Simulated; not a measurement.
Input

```yaml
crystal:
  lattice:
    - [4.7485952862, 0.0, 0.0]
    - [-2.3742976431, 4.1124041501, 0.0]
    - [0.0, 0.0, 2.6440073886]
  atoms:
    - { symbol: W, position: [0.0, 1.0, 0.0] }
    - { symbol: W, position: [0.3333333333, 0.6666666667, 0.5] }
    - { symbol: W, position: [0.6666666667, 0.3333333333, 0.5] }
hamiltonian:
  xc: pbe
  pseudopotentials:
    kind: paw
    paw:
      W: "pseudopotentials/W.paw"
basis:
  ecutwfc: 420
  fft_grid_basis: typed
kpoints:
  mp_grid: { grid: [9, 9, 14], shift: [0, 0, 0] }
magnetization:
  spin_polarized: false
scf:
  occupations: { method: fermi_dirac, width: 0.1 }
  lower_state_search: "off"
output:
  stress: true
```

Output

```
Engine: dft, x86_64-unknown-linux-gnu
Pseudopotentials: kind: paw
Pseudopotential: W, paw, valence charge 14, recommended cutoff 420 eV (normal) 
Functional definition: PBE
  parameter kappa = 0.804
  parameter beta = 0.06672455060314922
  exchange = pbe_x(kappa = kappa, mu = beta*pi^2/3)
  correlation = pbe_c(beta = beta)
Crystal: 3 atoms, lattice volume = 51.633 Å³
Basis set: ecut = 420 eV, 1011 PW (Γ)
Bands: 26, of which v1, the nominal top of the filled ones, is band 21 counted from 1 (20 counted from 0)
Symmetry: 24 space group operations
Space group: P6/mmm (ITA 191), of the structure as read, at distance tolerance 3.7e-5 Å
k-points: 96 of 1134
Non-local potential: W, projectors of the file, l = 0: 3, l = 1: 2, l = 2: 2, l = 3: 1
PAW form: soft (Blöchl's): semilocal exchange-correlation on the pseudo side does not see the compensation charge
PAW one-centre angular grid: W, 590 points (default); XC on 64 Gauss nodes
Initial density: superposition of atomic densities (neutral atoms: chi_scale 0, normalization atom), corrected by the library's trained network
Initial wavefunctions: pseudopotential atomic-orbital guess
Functional: x = pbe(κ = 0.804, μ = 0.2195149727645171), c = pbe(β = 0.06672455060314922)
SCF iter   1: F=—  HF=-31152.839585 eV  |F-HF|=—  |Δ(HF+E_count)|=         —  Δρ=7.70e-3  dr2=2.42e-2  ethr=1.77e-3  ⟨swp⟩=5.0  Hψ=9918  notcnv=0
SCF iter   2: F=—  HF=-31152.837895 eV  |F-HF|=—  |Δ(HF+E_count)|=   1.69e-3  Δρ=4.74e-3  dr2=1.25e-2  ethr=5.77e-5  ⟨swp⟩=1.1  Hψ=3314  notcnv=0
SCF iter   3: F=—  HF=-31152.836352 eV  |F-HF|=—  |Δ(HF+E_count)|=   1.54e-3  Δρ=4.12e-4  dr2=6.43e-5  ethr=2.97e-5  ⟨swp⟩=2.1  Hψ=3036  notcnv=0
SCF iter   4: F=—  HF=-31152.836339 eV  |F-HF|=—  |Δ(HF+E_count)|=   1.24e-5  Δρ=1.31e-4  dr2=8.83e-6  ethr=1.53e-7  ⟨swp⟩=2.1  Hψ=4190  notcnv=0
SCF iter   5: F=—  HF=-31152.836339 eV  |F-HF|=—  |Δ(HF+E_count)|=   3.18e-7  Δρ=4.50e-5  dr2=1.40e-6  ethr=2.10e-8  ⟨swp⟩=2.4  Hψ=3688  notcnv=0
SCF iter   6: F=-31152.836339 eV  HF=-31152.836339 eV  |F-HF|=3.00e-8  |Δ(HF+E_count)|=   2.20e-7  Δρ=9.14e-6  dr2=4.79e-8  ethr=2.38e-10  ⟨swp⟩=3.5  Hψ=9552  notcnv=0
SCF 1 converged in 6 iterations: F = -31152.836339 eV  dr2 = 4.79e-8
SCF converged after 6 iterations
Free energy (F): -31152.836339 eV
Harris-Foulkes:  -31152.836339 eV  (|F-HF|=3.00e-8)
Internal energy: -31152.713716 eV  (E = F + TS)
E sigma→0 (E₀):  -31152.775027 eV
Entropy (-TS):   -0.122622 eV (-40.874 meV/atom)
Fermi energy:    20.389370 eV
--- Per-component energies (eV) ---
  E_band       = -323.938623
  E_kinetic    = 1342.471390
  E_local      = -1993.897351  (includes V_loc(G=0)·N_el)
  E_nonlocal   = 2.862472
  E_hartree    = 705.528008
  E_xc         = -797.357994
  E_vxc        = -711.848412  (∫ρ·V_xc dr)
  E_paw        = -25687.220964  (= ΣΔE_a)
  E_vpaw       = -374.584107  (= ΣTr[D̂ρ^β])
  E_aug_tail   = -0.000182  (compensation charges beyond the density's cutoff)
  E_ewald      = -4725.099095
  E_smearing   = -0.122622  (= −TS)
  E_closure    = -0.000000  (closes the sum)
  Σ components = -31152.836339   (vs F -31152.836339, Δ=0.00e0)
--- Stress (GPa, compression-positive) ---
       -9.085430      -0.000000       0.000000
       -0.000000      -9.085430       0.000000
        0.000000       0.000000     -11.525913
  P = ⅓ Tr σ = -9.8989 GPa (-98.989 kbar)
```

Launched by

```sh
dft run input.yaml --threads 1 --pin off --max-ram 3584MiB --backend cpu --events-out ev --progress --plain --runs-dir out
```

On 1 thread of Intel(R) Xeon(R) Platinum 8259CL CPU @ 2.50GHz (Skylake/Cascade Lake) (shared host) this took about 11 s of wall time and 9.4 s of CPU time.
